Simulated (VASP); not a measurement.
# B9H3N10 in VASP: notebook, part 2 of 2

VASP 6.6.1.

## Step 3: Single point, PBE+D3(BJ)

Input file INCAR:

```
PREC     = Accurate       # precision mode
ENCUT    = 520            # plane-wave cutoff, eV
EDIFF    = 1E-6           # SCF threshold, eV
ISMEAR   = 0              # smearing method
SIGMA    = 0.02           # smearing width, eV
LREAL    = Auto         
LASPH    = T              # aspherical terms in the spheres
NELM     = 100            # most SCF steps
ALGO     = Fast           # electronic algorithm
ISIF     = 2              # what is computed and relaxed
LWAVE    = F              # write WAVECAR
LCHARG   = T              # write CHGCAR
GGA      = PE             # functional
IVDW     = 12             # dispersion correction
LELF     = T              # ELF
LVHAR    = T            
NBANDS   = 57             # bands
```

Input file KPOINTS:

```
regular mesh
0
Gamma
  2 2 1
```

Input file POSCAR:

```
B9H3N10
1.0
    7.5300000000      0.0000000000      0.0000000000
   -3.7650000000      6.5211710000      0.0000000000
    0.0000000000      0.0000000000     13.0000000000
B N H
9 10 3
Direct
    0.0136627148      0.0033073861      0.1050078646
    0.0106516622      0.3350858290      0.0617102900
    0.0110055551      0.6700505549      0.0598889538
    0.3455667273      0.0058677934      0.0631249421
    0.3453964969      0.3337556596      0.0632700821
    0.3370742766      0.6663434484      0.0724827972
    0.6852716810      0.0138373676      0.0674349227
    0.6798731135      0.3368461699      0.0516059090
    0.6859258954      0.6666134768      0.0654595067
    0.2382875523      0.1163508429      0.0700398880
    0.2349306156      0.4483233660      0.0677099529
    0.2348532674      0.7811647831      0.0654061291
    0.5682098319      0.1142705522      0.0537746903
    0.5682038515      0.4480537419      0.0537312119
    0.5697042240      0.7810120092      0.0946732871
    0.9000337921      0.1157640969      0.0696196632
    0.9016199328      0.4478080764      0.0528419269
    0.9007288476      0.7790827780      0.0669805979
    0.5767586861      0.7885251784      0.2115591389
    1.0101744768      0.9993550632      0.2015615197
    0.5167348891      0.6386089106      0.2343127454
    0.7319884701      0.8611502352      0.2285732603
```

Potentials or basis: VASP PAW PBE potentials, release 64 (B, N, H).

Run with:

```console
$ cat potpaw_PBE.64/B/POTCAR potpaw_PBE.64/N/POTCAR potpaw_PBE.64/H/POTCAR > POTCAR
$ mpirun -np 1 vasp_std > vasp.out
```

OUTCAR:

```text
PREC = Accurate
   ENCUT = 520
   EDIFF = 1E-6
   ISMEAR = 0
   LREAL = Auto
   LASPH = T
   NELM = 100
   ISIF = 2
   GGA = PE
   IVDW = 12
 IVDW          = 12

 ion  position               nearest neighbor table
   1  0.014  0.003  0.105-  20 1.26  10 1.53  18 1.54  16 1.54
   2  0.011  0.335  0.062-  16 1.43  17 1.45  11 1.46
   3  0.011  0.670  0.060-  18 1.43  17 1.45  12 1.46
   4  0.346  0.006  0.063-  10 1.42  13 1.46  12 1.47
   5  0.345  0.334  0.063-  10 1.42  14 1.46  11 1.47
   6  0.337  0.666  0.072-  12 1.42  11 1.42  15 1.54
   7  0.685  0.014  0.067-  16 1.40  13 1.43  15 1.56
   8  0.680  0.337  0.052-  17 1.45  13 1.45  14 1.45
   9  0.686  0.667  0.065-  18 1.40  14 1.43  15 1.55
  10  0.238  0.116  0.070-   5 1.42   4 1.42   1 1.53
  11  0.235  0.448  0.068-   6 1.42   2 1.46   5 1.47
  12  0.235  0.781  0.065-   6 1.42   3 1.46   4 1.47
  13  0.568  0.114  0.054-   7 1.43   8 1.45   4 1.46
  14  0.568  0.448  0.054-   9 1.43   8 1.45   5 1.46
  15  0.570  0.781  0.095-  19 1.52   6 1.54   9 1.55   7 1.56
  16  0.900  0.116  0.070-   7 1.40   2 1.43   1 1.54
  17  0.902  0.448  0.053-   8 1.45   2 1.45   3 1.45
  18  0.901  0.779  0.067-   9 1.40   3 1.43   1 1.54
  19  0.577  0.789  0.212-  21 1.03  22 1.04  15 1.52
  20  0.010  0.999  0.202-   1 1.26
  21  0.517  0.639  0.234-  19 1.03
  22  0.732  0.861  0.229-  19 1.04

  LATTYP: Found a hexagonal cell.
 ALAT       =     7.5300000000
 C/A-ratio  =     1.7264276228

  Lattice vectors:

 A1 = (   7.5300000000,   0.0000000000,   0.0000000000)
 A2 = (  -3.7650000000,   6.5211710000,   0.0000000000)
 A3 = (   0.0000000000,   0.0000000000,  13.0000000000)

Analysis of symmetry for initial positions (statically):
=====================================================================
 Subroutine PRICEL returns:
 Original cell was already a primitive cell.

 Routine SETGRP: Setting up the symmetry group for a
 hexagonal supercell.

 Subroutine GETGRP returns: Found  1 space group operations
 (whereof  1 operations were pure point group operations)
 out of a pool of 24 trial point group operations.

The static configuration has the point symmetry C_1 .

Analysis of symmetry for dynamics (positions and initial velocities):
=====================================================================
 Subroutine PRICEL returns:
 Original cell was already a primitive cell.

 Routine SETGRP: Setting up the symmetry group for a
 hexagonal supercell.

 Subroutine GETGRP returns: Found  1 space group operations
 (whereof  1 operations were pure point group operations)
 out of a pool of 24 trial point group operations.

The dynamic configuration has the point symmetry C_1 .

 Subroutine INISYM returns: Found  1 space group operations
 (whereof  1 operations are pure point group operations),
 and found     1 'primitive' translations

----------------------------------------------------------------------------------------

                                     Primitive cell

[... 81 lines left out ...]
 ===========================================

 Found      4 irreducible k-points:

 Following reciprocal coordinates:
            Coordinates               Weight
  0.000000  0.000000  0.000000      1.000000
  0.500000  0.000000  0.000000      1.000000
  0.000000  0.500000  0.000000      1.000000
  0.500000  0.500000  0.000000      1.000000
   k-points           NKPTS =      4   k-points in BZ     NKDIM =      4   number of bands    NBANDS=     57
   number of dos      NEDOS =    301   number of ions     NIONS =     22
   total plane-waves  NPLWV = 307328
   dimension x,y,z NGX =    56 NGY =   56 NGZ =   98
   dimension x,y,z NGXF=   112 NGYF=  112 NGZF=  196
   ions per type =               9  10   3
   NGX,Y,Z   is equivalent  to a cutoff of  12.36, 12.36, 12.53 a.u.
   NGXF,Y,Z  is equivalent  to a cutoff of  24.73, 24.73, 25.06 a.u.
 SYSTEM =  unknown system
   PREC   = accura    normal or accurate (medium, high low for compatibility)
   ISTART =      0    job   : 0-new  1-cont  2-samecut
   ICHARG =      2    charge: 1-file 2-atom 10-const
   ISPIN  =      1    spin polarized calculation?
   LNONCOLLINEAR =      F non collinear calculations
   LSORBIT =      F    spin-orbit coupling
   LASPH  =      T    aspherical Exc in radial PAW
   ENCUT  =  520.0 eV  38.22 Ry    6.18 a.u.  14.00 14.00 24.17*2*pi/ulx,y,z
   NELM   =    100;   NELMIN=  2; NELMDL= -5     # of ELM steps
   EDIFF  = 0.1E-05   stopping-criterion for ELM
   LREAL  =      T    real-space projection
   EDIFFG = 0.1E-04   stopping-criterion for IOM
   NSW    =      0    number of steps for IOM
   IBRION =     -1    ionic relax: 0-MD 1-quasi-New 2-CG
   NFREE  =      0    steps in history (QN), initial steepest desc. (CG)
   ISIF   =      2    stress and relaxation
   ISYM   =      2    0-nonsym 1-usesym 2-fastsym
   POTIM  = 0.5000    time-step for ionic-motion
   TEBEG  =    0.0;   TEEND  =   0.0 temperature during run
   PSTRESS=    0.0 pullay stress
   NELECT =      80.0000    total number of electrons
   NUPDOWN=      -1.0000    fix difference up-down
   EMIN   =  10.00;   EMAX   =-10.00  energy-range for DOS
   EFERMI =   0.00;   METHOD = LEGACY
   ISMEAR =     0;   SIGMA  =   0.02  broadening in eV -4-tet -1-fermi 0-gaus
   EFERMI_NEDOS =   21; number of points for ismear=-14 and -15
   IALGO  =     68    algorithm
   IMIX   =      4    mixing-type and parameters
     AMIX     =   0.40;   BMIX     =  1.00
     AMIX_MAG =   1.60;   BMIX_MAG =  1.00
  volume/ion in A,a.u.               =      29.02       195.81
  Fermi-wavevector in a.u.,A,eV,Ry     =   0.819251  1.548159  9.131847  0.671172
  Thomas-Fermi vector in A             =   1.930022
   LORBIT       =      0    0 simple, 1 ext, 2 COOP (PROOUT), +10 PAW based schemes
   GGA     = PE    functional components
   LHFCALC =     F    Hartree Fock is set to
   AEXX    =    0.0000 exact exchange contribution
   IVDW    =    12    specifies the selected vdW correction
   LEPSILON=     F    determine dielectric tensor
   LRPA    =     F    only Hartree local field effects (RPA)
 non-spin polarized calculation
 RMM-DIIS sequential band-by-band and
 Gauss-broadening in eV      SIGMA  =   0.02
  energy-cutoff  :      520.00
  volume of cell :      638.36
 maximum number of plane-waves:     17178
   NGX = 29   NGY = 29   NGZ = 49

 number of electron      80.0000004 magnetization

 Free energy of the ion-electron system (eV)
  ---------------------------------------------------
  ext. energy  EPLUGINS =         0.00000000
  ---------------------------------------------------
  free energy    TOTEN  =      -173.60003317 eV

  energy without entropy =     -173.60003317  energy(sigma->0) =     -173.60003317

 E-fermi :  -2.9028     XC(G=0):  -3.6276

 val. band max:       -3.0320018318   @ k =   0.5000   0.5000   0.0000
 cond. band min:      -0.0288800367   @ k =   0.0000   0.5000   0.0000
 fundamental gap:      3.0031217952
 Fermi energy:        -2.9028114460

 k-point     1 :       0.0000    0.0000    0.0000
  band No.  band energies     occupation
      1     -22.9157      2.00000
      2     -20.8322      2.00000
      3     -19.4432      2.00000
      4     -19.4269      2.00000
      5     -19.1666      2.00000
      6     -19.1608      2.00000
[... 209 lines left out ...]
     51       3.4986      0.00000
     52       3.6080      0.00000
 [bands above 52 left out]

------------------------ aborting loop because EDIFF is reached ----------------------------------------

 Edisp (eV)   -1.66058

 E8    (eV) :    -0.5151

  FORCE on cell =-STRESS in cart. coord.  units (eV):
  Direction    XX          YY          ZZ          XY          YZ          ZX
  --------------------------------------------------------------------------------------
  -------------------------------------------------------------------------------------
  Total       0.59785    -0.09716    -0.20485     0.42806    -0.01425     0.01681
  in kB       1.50052    -0.24385    -0.51413     1.07437    -0.03576     0.04220
  external pressure =        0.25 kB  Pullay stress =        0.00 kB

 VOLUME and BASIS-vectors are now :
 -----------------------------------------------------------------------------
  energy-cutoff  :      520.00
  volume of cell :      638.36
      direct lattice vectors                 reciprocal lattice vectors
     7.530000000  0.000000000  0.000000000     0.132802125  0.076673346  0.000000000
    -3.765000000  6.521171000  0.000000000     0.000000000  0.153346692  0.000000000
     0.000000000  0.000000000 13.000000000     0.000000000  0.000000000  0.076923077

 POSITION                                       TOTAL-FORCE (eV/Angst)
 -----------------------------------------------------------------------------------
      0.09043      0.02157      1.36510         0.001164      0.008055      0.014852
     -1.18139      2.18515      0.80223         0.009288     -0.001661      0.000537
     -2.43987      4.36951      0.77856         0.003320      0.005769     -0.003958
      2.58003      0.03826      0.82062         0.001760     -0.003550     -0.001452
      1.34425      2.17648      0.82251        -0.003203     -0.007389     -0.001492
      0.02939      4.34534      0.94228         0.009701      0.000630     -0.003314
[... 14 lines left out ...]
      1.48665      4.16448      3.04607        -0.013150     -0.005557      0.005649
      2.26964      5.61571      2.97145         0.000621      0.019802      0.020237
 -----------------------------------------------------------------------------------
    total drift:                                0.002602     -0.005786     -0.000996

  FREE ENERGIE OF THE ION-ELECTRON SYSTEM (eV)
  ---------------------------------------------------
  free  energy   TOTEN  =      -175.2606163890 eV

  energy  without entropy=     -175.2606163890  energy(sigma->0) =     -175.26061639
```

Run time: 6.7 min. Hardware: 1 thread of Intel Xeon Platinum 8559C (Emerald Rapids), shared host; peak memory 0.7 GiB.

Results:

```
Free energy                : -175.2606 eV
Largest force              : 0.035 eV/Å
Band gap on the k mesh     : 3.00 eV, indirect (least direct gap 3.01 eV)
Dispersion energy per atom : -0.075 eV
```

Forces on the atoms (eV/Å):
```
B    0.001  0.008  0.015
B    0.009 -0.002  0.001
B    0.003  0.006 -0.004
B    0.002 -0.004 -0.001
B   -0.003 -0.007 -0.001
B    0.010  0.001 -0.003
B    0.009  0.002 -0.011
B    0.002 -0.002 -0.003
B    0.009  0.011 -0.008
N   -0.002  0.009  0.000
N    0.000  0.002  0.001
N   -0.002  0.004  0.001
N   -0.004 -0.003 -0.001
N   -0.006  0.002  0.003
N   -0.020  0.000 -0.019
N   -0.005 -0.004 -0.002
N   -0.002  0.000  0.000
N   -0.013 -0.014  0.006
N    0.024 -0.020  0.016
H    0.000 -0.005 -0.012
H   -0.013 -0.006  0.006
H    0.001  0.020  0.020
```

Caveat: the k mesh is coarse (spacing up to 0.48 Å⁻¹), so the values aren't converged. As with any semilocal functional, this PBE gap is likely too small.
